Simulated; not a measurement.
**Be₃ZnTe₄: a bulk modulus from differences**

The cell was found from a structure generator's guess, not taken from experiment.

All numbers below come from an electronic-structure code, DFT PBE, scalar-relativistic, plane waves, PAW. Settings of the last relaxation (8-atom cell): 420 eV, 8×8×8 k points, Gaussian smearing of 0.02 eV, no spin polarisation.

```cif
data_structure
_symmetry_space_group_name_H-M 'P 1'
_symmetry_Int_Tables_number 1
_cell_length_a 7.0839
_cell_length_b 7.0839
_cell_length_c 7.0839
_cell_angle_alpha 131.696
_cell_angle_beta 131.696
_cell_angle_gamma 70.710
_cell_volume 194.15
loop_
_atom_site_label
_atom_site_type_symbol
_atom_site_fract_x
_atom_site_fract_y
_atom_site_fract_z
_atom_site_occupancy
Be1 Be 0.25000 0.75000 0.50000 1
Be2 Be 0.75000 0.25000 0.50000 1
Be3 Be 0.50000 0.50000 0.00000 1
Zn1 Zn 0.00000 0.00000 0.00000 1
Te1 Te 0.86639 0.39460 0.00000 1
Te2 Te 0.13361 0.13361 0.52821 1
Te3 Te 0.39460 0.86639 0.00000 1
Te4 Te 0.60540 0.60540 0.47179 1
```

The cell was set to several volumes, with shape and atoms relaxed at each where symmetry leaves them free. Pressure is positive in compression, and energies count from the lowest row.

| row | V (Å³/atom) | P (GPa) | ΔE (meV/atom) | gap on mesh (eV) |
| --- | --- | --- | --- | --- |
| 1 | 21.356 | 8.83 | 72.0 | 1.77 |
| 2 | 22.084 | 6.08 | 38.3 | 1.86 |
| 3 | 22.813 | ? | ? | ? |
| 4 | 23.541 | 1.72 | 3.8 | 1.98 |
| 5 | 24.269 | 0.00 | 0.0 | 2.02 |
| 6 | 24.997 | -1.47 | 3.4 | 2.04 |
| 7 | 25.725 | -2.73 | 13.0 | 2.06 |
| 8 | 26.695 | -4.14 | 34.0 | 2.09 |

**Question.** Find B = −V·ΔP/ΔV from rows 4 and 6 and from rows 1 and 2, and from the two its slope B′ and its value B0 at zero pressure.

**Answer.** Rows 4 and 6 give −(23.541 + 24.997)/2 × (-1.47 − (1.72))/(24.997 − 23.541) = 53.2 GPa at a mean pressure of 0.12 GPa. Rows 1 and 2 give −(21.356 + 22.084)/2 × (6.08 − (8.83))/(22.084 − 21.356) = 82.0 GPa at a mean pressure of 7.46 GPa. So B′ = (82.0 − 53.2)/(7.46 − (0.12)) = 3.92 and B0 = 53.2 − 3.92 × (0.12) = 52.7 GPa. A third-order Birch–Murnaghan fit to all the energies gives B0 = 53.0 GPa and B′ = 4.1.

**Question.** Estimate the pressure and energy of row 3.

**Answer.** From row 5, V0 = 24.269 × (1 + (0.00)/52.7) = 24.269 Å³/atom. Murnaghan's form P = (B0/B′)·[(V0/V)^B′ − 1] gives (52.7/3.92) × [(24.269/22.813)^3.92 − 1] = 3.69 GPa; the computed pressure is 3.73 GPa, so the estimate is off by -0.04 GPa. The work of compression from row 4, with the mean of the two pressures, gives ΔE = 3.8 + (3.69 + 1.72)/2 × (23.541 − 22.813)/160.2 × 1000 = 16.1 meV/atom (1 eV/Å³ = 160.2 GPa); the computed value is 16.1 meV/atom.

**Question.** Fit the gap against pressure through the other rows and estimate it at the computed pressure of row 3.

**Answer.** Over the 7 rows the mean pressure is 1.1843 GPa and the mean gap is 1.974 eV. The sums of products of deviations are S_xx = 134.8 and S_xy = -3.299, so the slope is -3.299/134.8 = -0.02447 (r = -0.99, rms misfit 0.01 eV). At 3.73 GPa the line gives 1.974 + (-0.02447) × (3.73 − 1.1843) = 1.91 eV. The computed value is 1.93 eV, so the line is off by -0.02 eV, no more than the largest miss among the fitted rows (0.02 eV).

These runs have no spin–orbit coupling, which can matter for Te. Kohn–Sham gaps at this level usually fall short of measured ones. The missing spin–orbit coupling can work the other way here. All volumes keep the k mesh of the relaxed cell. A later test with randomly moved atoms came back to the same energy, though modes that don't fit the test's cell weren't probed.

Wall-clock times with 8 atoms in the input, where recorded: PBE cell relaxation (2 runs), 22 s to 1.9 min each; PBE fixed-volume relaxation (7 runs), 59 s to 1.9 min each. They ran on one thread of Intel Xeon 6975P-C (Granite Rapids). Launch command: `dft run input.yaml --threads 1 --pin off --max-ram 2560MiB --backend cpu --events-out ev --progress --plain --runs-dir out`. This isn't a like-for-like benchmark. The hosts were shared with other jobs. The program was a development build.
